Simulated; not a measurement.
Structure: SrZn2Te3, ordered on the rocksalt lattice (I4/mmm) with 6 atoms a cell, at its r2SCAN minimum. Space group I4/mmm (No. 139), tetragonal; conventional cell a = 4.476 Å, c = 17.442 Å, 29.12 Å³ an atom. Around Sr lie 6 Te at 3.15–3.17 Å; around Te lie 1 Zn at 2.64 Å and 1 Sr at 3.15 Å; around Zn lie 2 Te at 2.64–2.93 Å; around Te lie 2 Zn at 2.93 Å and 4 Sr at 3.17 Å.

The questions ask for values computed with a PAW code on this geometry. Note: simulated data, non-magnetic, for a generated structure that need not be the stable one.

Given (8×8×8 mesh): PBE gives no gap: the lowest nominally empty band dips 0.17 eV below the top of the last filled one (its bottom at Γ–X (0.90 of the way from Γ), the top at G–M (0.70 of the way from G)), so the cell is a metal or semimetal at this level.

(1) How does the gap change from PBE to PBE+SOC (8×8×8)?

(2) What does r2SCAN give for the gap (8×8×8 mesh)?

(3) How does the gap change from PBE to HSE06 (4×4×4)?

## Answers

(1) PBE+SOC gives no gap: the lowest nominally empty band dips 0.32 eV below the top of the last filled one (its bottom at Γ–X (0.90 of the way from Γ), the top at Γ–M (0.25 of the way from Γ)), so the cell is a metal or semimetal at this level.

(2) r2SCAN gives an indirect gap of 0.05 eV, from G–M (0.70 of the way from G) to Γ; the least direct gap is 0.11 eV at Γ. (With 0.02 eV of smearing so small a gap leaves both edges partly filled, and it could close between the points sampled.)

(3) The HSE06 gap is indirect, 0.30 eV (G–M (0.70 of the way from G) to Γ), below the direct gap of 0.37 eV at Γ.

Only the levels marked +SOC include spin-orbit coupling.

Where an edge lies off the special points, it is a point of the mesh or the k point where a search put PBE's edge or least direct gap, reused for the other functionals, whose own edges may lie a little apart.

Gaps under 0.1 eV (r2SCAN) can't be told from a closed one: the bands may be in normal order or already inverted, which a gap's size doesn't show.
